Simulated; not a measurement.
Molecular dynamics on a 2×2×2 supercell (16 atoms) of LuAs (zincblende), relaxed with r2SCAN. Forces come from PBE: a Nosé-Hoover thermostat at fixed volume, 200 K, steps of 1.5 fs. Classical nuclei, no spin polarisation; a few dozen steps show the first response, not equilibrium. The structure comes from a prototype and may be hypothetical.

```yaml
crystal:
  lattice:
    - [0.0, 6.3107593475, 6.3107593475]
    - [6.3107593475, 0.0, 6.3107593475]
    - [6.3107593475, 6.3107593475, 0.0]
  atoms:
    - { symbol: Lu, position: [0.0, 0.0, 0.0] }
    - { symbol: As, position: [0.125, 0.125, 0.125] }
    - { symbol: Lu, position: [0.0, 0.0, 0.5] }
    - { symbol: As, position: [0.125, 0.125, 0.625] }
    - { symbol: Lu, position: [0.0, 0.5, 0.0] }
    - { symbol: As, position: [0.125, 0.625, 0.125] }
    - { symbol: Lu, position: [0.0, 0.5, 0.5] }
    - { symbol: As, position: [0.125, 0.625, 0.625] }
    - { symbol: Lu, position: [0.5, 0.0, 0.0] }
    - { symbol: As, position: [0.625, 0.125, 0.125] }
    - { symbol: Lu, position: [0.5, 0.0, 0.5] }
    - { symbol: As, position: [0.625, 0.125, 0.625] }
    - { symbol: Lu, position: [0.5, 0.5, 0.0] }
    - { symbol: As, position: [0.625, 0.625, 0.125] }
    - { symbol: Lu, position: [0.5, 0.5, 0.5] }
    - { symbol: As, position: [0.625, 0.625, 0.625] }
kpoints:
  mp_grid: { grid: [2, 2, 2] }
hamiltonian:
  xc: pbe
scf:
  occupations: { method: fermi_dirac, width: 0.02 }
md:
  ensemble: nvt_nose_hoover
  temperature: 200
  timestep: 1.5
  n_steps: 40
  initial_velocities: maxwell_boltzmann
  seed: 6893
```

Run as `dft run input.yaml --threads 4 --pin off --max-ram 3686MiB --backend cpu --events-out ev --progress --plain --runs-dir out`.

Q: What wall time did it need on 4 threads of Arm Neoverse V2, with other jobs on the host, and what peak of host memory did it reach?

A: About 5.7 min, with a peak of 2.6 GiB.

```tsv
step	t (fs)	T (K)	free energy F from step 0 (meV/atom)	kinetic energy (meV/atom)	largest force (eV/Å)
0	0	200	0.0	24.2	0.00
1	1.5	200	0.0	24.2	0.05
2	3	199	0.2	24.1	0.10
3	4.5	197	0.4	23.9	0.15
4	6	195	0.6	23.6	0.20
5	7.5	192	1.0	23.3	0.25
6	9	188	1.4	22.8	0.29
7	10.5	184	1.9	22.3	0.34
8	12	180	2.4	21.8	0.39
9	13.5	175	3.1	21.2	0.44
10	15	169	3.7	20.5	0.48
11	16.5	164	4.4	19.8	0.53
12	18	158	5.2	19.1	0.57
13	19.5	151	5.9	18.3	0.62
14	21	145	6.8	17.5	0.66
15	22.5	138	7.6	16.7	0.70
16	24	131	8.4	15.9	0.74
17	25.5	125	9.2	15.1	0.77
18	27	118	10.0	14.3	0.81
19	28.5	112	10.8	13.5	0.84
20	30	105	11.6	12.8	0.87
21	31.5	99	12.4	12.0	0.89
22	33	94	13.1	11.4	0.92
23	34.5	88	13.7	10.7	0.94
24	36	84	14.4	10.1	0.95
25	37.5	79	14.9	9.6	0.97
26	39	75	15.4	9.1	0.98
27	40.5	72	15.8	8.7	0.99
28	42	69	16.2	8.4	0.99
29	43.5	67	16.5	8.2	1.00
30	45	66	16.7	8.0	0.99
31	46.5	65	16.8	7.9	0.99
32	48	65	16.9	7.9	0.98
33	49.5	65	16.9	7.9	0.97
34	51	66	16.8	8.1	0.96
35	52.5	68	16.6	8.3	0.94
36	54	70	16.4	8.5	0.92
37	55.5	73	16.1	8.9	0.90
38	57	76	15.8	9.3	0.87
39	58.5	80	15.4	9.7	0.84
40	60	84	15.0	10.2	0.81
```

The temperature starts at 200 K, is lowest at step 32 (65 K, 48 fs) and ends at 84 K. The thermostat hasn't had time to restore it. The atoms start on their lattice sites with kinetic energy alone, so much of it first passes into potential energy. By the last step the atoms have moved 0.08 Å in the root mean square, the drift of the whole cell taken out, 0.12 Å at most.

Positions (Å) and forces (eV/Å) at step 40:
```
Lu  -0.036   0.024   0.043     0.286   0.509  -0.469
As   1.668   1.575   1.607    -0.778   0.175  -0.143
Lu   3.196   3.116   0.038    -0.284   0.412  -0.434
As   4.808   4.694   1.524    -0.214  -0.051   0.390
Lu   3.183  -0.014   3.078     0.162  -0.223   0.706
As   4.663   1.611   4.721     0.209   0.004   0.127
Lu   6.339   3.158   3.162     0.206   0.024   0.454
As   7.923   4.826   4.810     0.079  -0.526  -0.346
Lu   0.036   3.187   3.181    -0.263  -0.333  -0.302
As   1.549   4.725   4.775    -0.091   0.546  -0.168
Lu   3.212   6.241   3.150    -0.504  -0.111  -0.280
As   4.654   7.876   4.678     0.360   0.311  -0.092
Lu   3.058   3.187   6.335     0.553  -0.393   0.067
As   4.753   4.718   7.846     0.075  -0.216   0.064
Lu   6.235   6.337   6.254     0.343   0.134   0.358
As   7.895   7.857   7.909    -0.139  -0.260   0.067
```
